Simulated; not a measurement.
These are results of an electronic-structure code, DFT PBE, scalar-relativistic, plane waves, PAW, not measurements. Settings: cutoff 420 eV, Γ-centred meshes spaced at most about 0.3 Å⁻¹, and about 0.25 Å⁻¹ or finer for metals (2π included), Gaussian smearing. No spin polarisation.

All energies are static (0 K, no zero-point motion).

Two forms of In₂SbAs were relaxed alike.

A.

```
In Sb As
1.0
    -2.99327    2.99327    3.09515
     2.99327   -2.99327    3.09515
     2.99327    2.99327   -3.09515
In Sb As
2 1 1
Direct
  0.33576 0.83576 0.50000
  0.83576 0.33576 0.50000
  0.27655 0.27655 0.00000
  0.84825 0.84825 0.00000
```

B.

```
In Sb As
1.0
     2.26795    1.30940    7.41307
    -2.26795    1.30940    7.41307
     0.00000   -2.61880    7.41307
In Sb As
2 1 1
Direct
  0.99514 0.99514 0.99514
  0.50460 0.50460 0.50460
  0.37552 0.37552 0.37552
  0.87474 0.87474 0.87474
```

Task: Which is lower in energy, and by how much?

Result: B is lower, by 210 meV/atom. A has space group I4mm (No. 107), 27.7 Å³/atom and no gap on its mesh; B has Sb and As ordered on zinc blende sites, space group R3m (No. 160), 33.0 Å³/atom and no gap. Counting As or Sb atoms around In (for each partner element, those within 1.25 times its shortest distance or 1.15 times the sum of covalent radii, where it is the nearest in units of that sum or under 1.3), A and B both have In 4. The lower one is the more open, so pressure narrows the difference. Origin: A, invented; B, reached from a Materials Project cell.

Spin–orbit coupling, which can matter for Sb, is left out. The zero gap of R3m may come from the functional, which often closes small gaps. Cells relaxed within their symmetry can be saddle points.
